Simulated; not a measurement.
# Is this Ti3ZnH structure stable?

It was reached by relaxing an invented guess, and it needn't be the stable form of this composition.

Computed with DFT PBE, scalar-relativistic, plane waves, PAW. Plane waves to 420 eV, a 10×10×10 mesh through Γ for the 5-atom cell and 0.10 eV Gaussian smearing; no spin polarisation.

```
Ti Zn H
1.0
     4.04728    0.00000    0.00000
     0.00000    4.04728    0.00000
     0.00000    0.00000    4.04728
Ti Zn H
3 1 1
Direct
  0.00000 0.50000 0.50000
  0.50000 0.50000 0.00000
  0.50000 0.00000 0.50000
  0.00000 0.00000 0.00000
  0.50000 0.50000 0.50000
```

Formation energies are uncorrected and refer to the elements' standard structures at the same level (H₂ as a molecule).

Q: These tests were run: energy against the elements; random kick, then relaxation without symmetry; phonons on a 2×2×2 q mesh. What do they show?

A:

```json
{"test": "energy against the elements", "result": "−0.26 eV/atom"}
{"test": "random kick, then relaxation without symmetry", "result": "returns"}
{"test": "phonons on a 2×2×2 q mesh", "result": "no imaginary mode on the mesh"}
```

It fails none of these tests. Other phases of the system weren't compared here, so this isn't yet thermodynamic stability.

With hydrogen, zero-point motion can shift formation energies by some tens of meV/atom. The kick test ran on a coarse mesh. The run for the phonons used a 10×10×10 k mesh and Fermi–Dirac smearing of 0.15 eV.

Wall time of the runs, where recorded: PBE single point (2 runs, 5 atoms), 0.82 to 2.8 s each; PBE cell relaxation (5 atoms), 6.5 s; PBE phonon run, 9.1 min. They ran on one thread of Intel Xeon 6975P-C (Granite Rapids). The times give a sense of scale, and aren't a controlled comparison. The hosts were shared, so the times are rough. The program was a development build.
